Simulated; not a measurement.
Input

```yaml
crystal:
  lattice:
    - [-4.147348119, 4.1364085041, 2.2626746354]
    - [4.1364085041, -4.147348119, 2.2626746354]
    - [4.1718602831, 4.1718602831, -2.2827105601]
  atoms:
    - { symbol: K, position: [0.9998145695, 0.0001854305, 0.0] }
    - { symbol: K, position: [0.7501854305, 0.2498145695, 0.5] }
hamiltonian:
  xc: r2scan
  pseudopotentials:
    kind: paw
    paw:
      K: "pseudopotentials/K.paw"
basis:
  ecutwfc: 500
  fft_grid_basis: typed
kpoints:
  mp_grid: { grid: [13, 13, 9], shift: [0, 0, 0] }
magnetization:
  spin_polarized: false
scf:
  occupations: { method: fermi_dirac, width: 0.1 }
```

and its output:

```
Engine: dft, x86_64-unknown-linux-gnu
Pseudopotentials: kind: paw
Pseudopotential: K, paw, valence charge 9, recommended cutoff 500 eV (meta_gga) 
Functional definition: r2SCAN
  parameter k0 = 0.174
  parameter k1 = 0.065
  parameter a1 = 4.9479
  exchange = r2scan_x(k0 = k0, k1 = k1, a1 = a1)
  correlation = r2scan_c
Crystal: 2 atoms, lattice volume = 156.183 Å³
Basis set: ecut = 500 eV, 3981 PW (Γ), exchange–correlation on 192×192×192 points (64 copies of the dense FFT grid, shifted against one another)
Bands: 13, of which v1, the nominal top of the filled ones, is band 9 counted from 1 (8 counted from 0)
Symmetry: 4 space group operations
Space group: C2/c (ITA 15), of the structure as read, at distance tolerance 5.4e-5 Å
k-points: 413 of 1521
Non-local potential: K, projectors of the file, l = 0: 3, l = 1: 2, l = 2: 2
PAW form: soft (Blöchl's): semilocal exchange-correlation on the pseudo side does not see the compensation charge
PAW frozen core: K, regenerated for the run's functional (the file was generated under x = pbe(κ = 0.804, μ = 0.2195149727645171), c = pbe(β = 0.06672455060314922))
PAW one-centre angular grid: K, 302 points (default); XC on 160 Gauss nodes
Initial density: superposition of atomic densities (neutral atoms: chi_scale 0, normalization atom), corrected by the library's trained network
Initial wavefunctions: pseudopotential atomic-orbital guess
Functional: x = r2scan, c = r2scan; τ floored in thin density (d = 2e-4 eV/Å³)
SCF iter   1: F=—  HF=-3084.851256 eV  |F-HF|=—  |Δ(HF+E_count)|=         —  Δρ=2.34e-3  dr2=6.15e-3  dr2_τ=2.62e-4  ethr=1.77e-3  ⟨swp⟩=6.2  Hψ=33904  notcnv=0
SCF iter   2: F=—  HF=-3084.850133 eV  |F-HF|=—  |Δ(HF+E_count)|=   1.12e-3  Δρ=1.28e-3  dr2=2.79e-3  dr2_τ=3.88e-5  ethr=3.42e-5  ⟨swp⟩=2.9  Hψ=12849  notcnv=0
SCF iter   3: F=—  HF=-3084.852202 eV  |F-HF|=—  |Δ(HF+E_count)|=   2.07e-3  Δρ=3.41e-4  dr2=5.61e-4  dr2_τ=2.52e-6  ethr=1.55e-5  ⟨swp⟩=2.9  Hψ=9332  notcnv=0
SCF iter   4: F=—  HF=-3084.852198 eV  |F-HF|=—  |Δ(HF+E_count)|=   3.88e-6  Δρ=1.29e-4  dr2=3.21e-5  dr2_τ=7.06e-7  ethr=3.12e-6  ⟨swp⟩=3.0  Hψ=8654  notcnv=0
SCF iter   5: F=—  HF=-3084.852132 eV  |F-HF|=—  |Δ(HF+E_count)|=   6.59e-5  Δρ=2.57e-5  dr2=1.57e-6  dr2_τ=1.54e-7  ethr=1.78e-7  ⟨swp⟩=2.2  Hψ=8402  notcnv=0
SCF iter   6: F=—  HF=-3084.852133 eV  |F-HF|=—  |Δ(HF+E_count)|=   2.80e-7  Δρ=1.03e-5  dr2=3.62e-7  dr2_τ=8.45e-9  ethr=8.71e-9  ⟨swp⟩=2.1  Hψ=8733  notcnv=0
SCF iter   7: F=-3084.852133 eV  HF=-3084.852133 eV  |F-HF|=2.56e-8  |Δ(HF+E_count)|=   1.30e-7  Δρ=3.31e-6  dr2=5.15e-8  dr2_τ=2.12e-10  ethr=5.56e-10  ⟨swp⟩=2.7  Hψ=11170  notcnv=0
SCF 1 converged in 7 iterations: F = -3084.852133 eV  dr2 = 5.15e-8
SCF converged after 7 iterations
Free energy (F): -3084.852133 eV
Harris-Foulkes:  -3084.852133 eV  (|F-HF|=2.56e-8)
Internal energy: -3084.802589 eV  (E = F + TS)
E sigma→0 (E₀):  -3084.827361 eV
Entropy (-TS):   -0.049544 eV (-24.772 meV/atom)
Fermi energy:    1.596519 eV
--- Per-component energies (eV) ---
  E_band       = -305.307451
  E_kinetic    = 504.223620
  E_local      = -1548.938944  (includes V_loc(G=0)·N_el)
  E_nonlocal   = 25.526817
  E_hartree    = 554.879276
  E_xc         = -264.360120
  E_vxc        = -367.897020  (∫ρ·V_xc dr)
  E_paw        = -1575.783415  (= ΣΔE_a)
  E_vpaw       = -50.331237  (= ΣTr[D̂ρ^β])
  E_aug_tail   = -0.000004  (compensation charges beyond the density's cutoff)
  E_vtau       = 22.353127  (kinetic-family band-sum trace: ∫τ·v_τ [+ j·A + Jᵃ·Aᵃ] dr)
  E_ewald      = -779.957447
  E_core_change = -0.392370  (= ΣΔE_core)
  E_smearing   = -0.049544  (= −TS)
  E_closure    = 0.000000  (closes the sum)
  Σ components = -3084.852133   (vs F -3084.852133, Δ=0.00e0)
```

Launched by

```sh
dft run input.yaml --threads 1 --pin off --max-ram 3584MiB --backend cpu --events-out ev --progress --plain --runs-dir out
```

On 1 thread of Intel(R) Xeon(R) Platinum 8259CL CPU @ 2.50GHz (Skylake/Cascade Lake) (shared host) this took about 89 s of wall time and 89 s of CPU time.
